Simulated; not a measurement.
Input

```yaml
crystal:
  lattice:
    - [14.0, 0.0, 0.0]
    - [0.0, 14.4, 0.0]
    - [0.0, 0.0, 14.8]
  atoms:
    - { symbol: Hf, position: [0.5, 0.5, 0.5], spin: 4.0 }
  symmetry: { detect: false, time_reversal: true }
hamiltonian:
  xc: pbe
  pseudopotentials:
    kind: paw
    paw:
      Hf: "pseudopotentials/Hf.paw"
basis:
  ecutwfc: 420
  fft_grid_basis: typed
kpoints:
  mp_grid: { grid: [1, 1, 1], shift: [0, 0, 0] }
magnetization:
  spin_polarized: true
scf:
  occupations: { method: fermi_dirac, width: 0.01 }
```

Terminal output

```
Warning: where an SCF of this run starts from atoms to list the orders of its open shells, Hf (site 0, from 0) starts with 2.00 μB on its 5d shell, in the place of the 4.00 μB that the deck gives it: its open shells can hold no more by Hund's first rule. To start from spheres of the given moment, type scf.initial_density.shell_occupations: []
Engine: dft, aarch64-unknown-linux-gnu
Pseudopotentials: kind: paw
Pseudopotential: Hf, paw, valence charge 26, recommended cutoff 420 eV (normal) 
Functional definition: PBE
  parameter kappa = 0.804
  parameter beta = 0.06672455060314922
  exchange = pbe_x(kappa = kappa, mu = beta*pi^2/3)
  correlation = pbe_c(beta = beta)
Crystal: 1 atoms, lattice volume = 2983.680 Å³
Basis set: ecut = 420 eV, 58327 PW (Γ)
Bands: 19, of which v1, the nominal top of the filled ones, is band 13 counted from 1 (12 counted from 0)
Symmetry: 1 space group operations
k-points: 1
Non-local potential: Hf, projectors of the file, l = 0: 3, l = 1: 2, l = 2: 2, l = 3: 3
PAW form: soft (Blöchl's): semilocal exchange-correlation on the pseudo side does not see the compensation charge
PAW one-centre angular grid: Hf, 590 points (default); XC on 64 Gauss nodes
Initial density: superposition of atomic densities (neutral atoms: chi_scale 0, normalization atom)
Starting moments: Σ|m| = 4 μB on 1 of 1 site
Initial wavefunctions: pseudopotential atomic-orbital guess
Functional: x = pbe(κ = 0.804, μ = 0.2195149727645171), c = pbe(β = 0.06672455060314922)
iter 1 solved again at ethr=5.04e-4 eV; its pass at ethr=3.10e-3 eV (dr2=1.31e-1 eV) is discarded
SCF iter   1: F=—  HF=-15714.670863 eV  |F-HF|=—  |Δ(HF+E_count)|=         —  Δρ=4.92e-3 (↑4.92e-3 ↓2.34e-4)  dr2=2.78e-1  dr2_m=1.67e-1  M=2.000 μB ∫|m|=2.003 μB  β_m=0.30  ethr=5.04e-4  ⟨swp⟩=1.0  Hψ=246  notcnv=0
Mixer restart at iter 1: flushing history
eigensolver tolerance schedule calibrated: the retry pair's looser diagonalisation under-reported the residual by θ = 0.53 (0.67/decade); ethr = c·dr2/N_el runs at the constant in force after the calibration composes with the one it found (an armed cap, an earlier calibration), c = 2.2e-3
spin=Collinear: Resta preconditioning applied to the charge; magnetization (m = ρ↑ − ρ↓) channel mixes plain (no charge-response kernel on spin).
SCF iter   2: F=—  HF=-15714.795560 eV  |F-HF|=—  |Δ(HF+E_count)|=   1.25e-1  Δρ=3.65e-3 (↑3.65e-3 ↓1.65e-4)  dr2=1.53e-1  dr2_m=9.35e-2  M=2.000 μB ∫|m|=2.004 μB  β_m=0.65  ethr=2.38e-5  ⟨swp⟩=3.0  Hψ=82  notcnv=0
SCF iter   3: F=—  HF=-15714.950002 eV  |F-HF|=—  |Δ(HF+E_count)|=   1.54e-1  Δρ=3.23e-4 (↑3.23e-4 ↓6.34e-5)  dr2=1.45e-3  dr2_m=4.77e-4  M=2.000 μB ∫|m|=2.012 μB  β_m=0.57  ethr=1.31e-5  ⟨swp⟩=4.5  Hψ=102  notcnv=0
SCF iter   4: F=—  HF=-15714.949416 eV  |F-HF|=—  |Δ(HF+E_count)|=   5.86e-4  Δρ=7.26e-5 (↑7.26e-5 ↓3.69e-5)  dr2=1.41e-4  dr2_m=1.42e-5  M=2.000 μB ∫|m|=2.011 μB  β_m=0.56  ethr=1.24e-7  ⟨swp⟩=3.5  Hψ=111  notcnv=0  defer=1
SCF iter   5: F=—  HF=-15714.949285 eV  |F-HF|=—  |Δ(HF+E_count)|=   1.31e-4  Δρ=2.14e-5 (↑2.14e-5 ↓1.57e-5)  dr2=1.18e-5  dr2_m=5.52e-6  M=2.000 μB ∫|m|=2.011 μB  β_m=0.68  ethr=1.20e-8  ⟨swp⟩=3.0  Hψ=91  notcnv=0  defer=1
SCF iter   6: F=—  HF=-15714.949315 eV  |F-HF|=—  |Δ(HF+E_count)|=   3.05e-5  Δρ=4.81e-6 (↑4.81e-6 ↓3.23e-6)  dr2=1.02e-6  dr2_m=1.55e-7  M=2.000 μB ∫|m|=2.011 μB  β_m=0.71  ethr=1.01e-9  ⟨swp⟩=3.0  Hψ=78  notcnv=0  defer=1
SCF iter   7: F=—  HF=-15714.949316 eV  |F-HF|=—  |Δ(HF+E_count)|=   1.04e-6  Δρ=7.34e-7 (↑7.34e-7 ↓2.84e-7)  dr2=2.06e-8  dr2_m=4.64e-9  M=2.000 μB ∫|m|=2.011 μB  β_m=0.85  ethr=8.73e-11  ⟨swp⟩=3.0  Hψ=68  notcnv=0  defer=1
SCF iter   8: F=-15714.949316 eV  HF=-15714.949316 eV  |F-HF|=6.04e-9  |Δ(HF+E_count)|=   5.05e-8  Δρ=3.03e-7 (↑3.03e-7 ↓1.87e-7)  dr2=1.04e-8  dr2_m=5.15e-10  M=2.000 μB ∫|m|=2.011 μB  ethr=1.76e-12  ⟨swp⟩=1.0  Hψ=125  notcnv=0
SCF 1 converged in 8 iterations: F = -15714.949316 eV  dr2 = 1.04e-8
iteration 8: the least curvature of the free energy that was read at this close is 0.002 (0.107 in the run's own bands): near zero (its residual is 0.009), and the free energy falls along no way that was tried (none was if the reading's last walks met no value under 0.05)
SCF converged after 8 iterations
Magnetization: 2.0000 μB (14.0000 up, 12.0000 down)
Absolute magnetization: 2.0251 μB (∫|ρ↑−ρ↓|, with the PAW one-centre terms)
Spin contamination: 0.0038 ħ² per cell (⟨S²⟩ above its minimum at these occupations)
Per-site moments (μB) at R_I (Å): [(1.9999632992465415, 5.775)]
Free energy (F): -15714.949316 eV
Harris-Foulkes:  -15714.949316 eV  (|F-HF|=6.04e-9)
Internal energy: -15714.949316 eV  (E = F + TS)
E sigma→0 (E₀):  -15714.949316 eV
Fermi energy:    -2.845087 eV
--- Per-component energies (eV) ---
  E_band       = -590.396668
  E_kinetic    = 422.649924
  E_local      = -12492.205402  (includes V_loc(G=0)·N_el)
  E_nonlocal   = -1244.650457
  E_hartree    = 5781.664822
  E_xc         = -296.151221
  E_vxc        = -260.310442  (∫ρ·V_xc dr)
  E_paw        = -6927.779704  (= ΣΔE_a)
  E_vpaw       = 1420.789860  (= ΣTr[D̂ρ^β])
  E_aug_tail   = -0.000001  (compensation charges beyond the density's cutoff)
  E_ewald      = -958.477278
  E_smearing   = -0.000000  (= −TS)
  E_closure    = -0.000000  (closes the sum)
  Σ components = -15714.949316   (vs F -15714.949316, Δ=0.00e0)
--- Band table (eV) ---
  k-point 0 ↑: bands = ["-66.8055", "-35.5187", "-35.5187", "-35.5187", "-16.5759", "-16.5651", "-16.5650", "-16.5650", "-16.5460", "-16.5460", "-16.5460", "-5.1228", "-3.1536", "-3.1535", "-2.5326", "-2.5326", "-2.5326", "-1.3110", "-1.3100"]
  k-point 0 ↓: bands = ["-66.2465", "-34.7284", "-34.7284", "-34.7284", "-16.5690", "-16.4411", "-16.4411", "-16.4411", "-16.3372", "-16.3372", "-16.3372", "-4.3604", "-2.0174", "-2.0173", "-2.0173", "-1.5158", "-1.5156", "-0.8930", "-0.8913"]
```

Command:

```sh
dft run input.yaml --threads 4 --pin off --max-ram 8192MiB --backend cpu --events-out ev --progress --plain --runs-dir out
```

On 4 threads of Arm Neoverse V1 (shared host) this took about 29 s of wall time and 110 s of CPU time, with 1.6 GiB at the peak.
